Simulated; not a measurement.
All numbers below come from DFT PBE, scalar-relativistic, plane waves, PAW. Settings: cutoff 420 eV, Γ-centred meshes spaced at most about 0.3 Å⁻¹, and about 0.25 Å⁻¹ or finer for metals (2π included), Gaussian smearing. No spin polarisation.

Temperature and zero-point effects are left out.

Question: Order these relaxed structures of SiB5C by energy, lowest first, with the energy over the lowest of them.
1.

```
CELL_PARAMETERS angstrom
4.27713 -3.05490 0.00000
4.27713 3.05490 0.00000
-2.29672 0.00000 4.74429
ATOMIC_POSITIONS crystal
Si 0.39713 0.39713 0.58856
Si 0.60287 0.60287 0.41144
B 0.01441 0.32308 0.98413
B 0.32308 0.01441 0.98413
B 0.01353 0.01353 0.67542
B 0.17378 0.71692 0.81430
B 0.71692 0.17378 0.81430
B 0.67692 0.98559 0.01587
B 0.98559 0.67692 0.01587
B 0.98647 0.98647 0.32458
B 0.28308 0.82622 0.18570
B 0.82622 0.28308 0.18570
C 0.17762 0.17762 0.26750
C 0.82238 0.82238 0.73250
```

2.

```
CELL_PARAMETERS angstrom
4.32828 -3.09937 0.00000
4.32828 3.09937 0.00000
-1.92485 0.00000 4.62108
ATOMIC_POSITIONS crystal
Si 0.40355 0.40355 0.60326
Si 0.59645 0.59645 0.39674
B 0.01688 0.32437 0.98594
B 0.32437 0.01688 0.98594
B 0.18082 0.18082 0.28862
B 0.17727 0.72925 0.81133
B 0.72925 0.17727 0.81133
B 0.67563 0.98312 0.01406
B 0.98312 0.67563 0.01406
B 0.81918 0.81918 0.71138
B 0.27075 0.82273 0.18867
B 0.82273 0.27075 0.18867
C 0.00835 0.00835 0.66748
C 0.99165 0.99165 0.33252
```

3.

```
CELL_PARAMETERS angstrom
4.54124 -2.86041 0.00000
4.54124 2.86041 0.00000
-3.38216 0.00000 4.89634
ATOMIC_POSITIONS crystal
Si 0.99768 0.99768 0.68251
Si 0.00232 0.00232 0.31749
B 0.35030 0.01096 0.02789
B 0.01096 0.35030 0.02789
B 0.22545 0.22545 0.32198
B 0.65449 0.20245 0.81754
B 0.20245 0.65449 0.81754
B 0.64970 0.98904 0.97211
B 0.98904 0.64970 0.97211
B 0.77455 0.77455 0.67802
B 0.34551 0.79755 0.18246
B 0.79755 0.34551 0.18246
C 0.36512 0.36512 0.63890
C 0.63489 0.63489 0.36110
```

Answer: 1 (0 meV/atom), 3 (139 meV/atom), 2 (151 meV/atom). Forms: cell 1 C2/m; cell 3 C2/m; cell 2 C2/m. Counting B or Si atoms around C (for each partner element, those within 1.25 times its shortest distance or 1.15 times the sum of covalent radii, where it is the nearest in units of that sum or under 1.3): cell 1 has C 6; cell 3 has C 3; cell 2 has C 5. Cell 1 holds Si–Si pairs (shortest 2.32 Å) and B–B bonds in all directions (shortest 1.76 Å); cell 3 holds Si–Si pairs (shortest 2.20 Å) and B–B nets (shortest 1.74 Å); cell 2 holds Si–Si pairs (shortest 2.28 Å), B–B nets (shortest 1.75 Å) and C–C pairs (shortest 1.63 Å). All come from invented guesses.

The k mesh leaves some 4 meV/atom of noise in the energy of each metallic cell. Cells relaxed within their symmetry can be saddle points. Some candidate types were left out of the draw beforehand, so a known form may be missing.
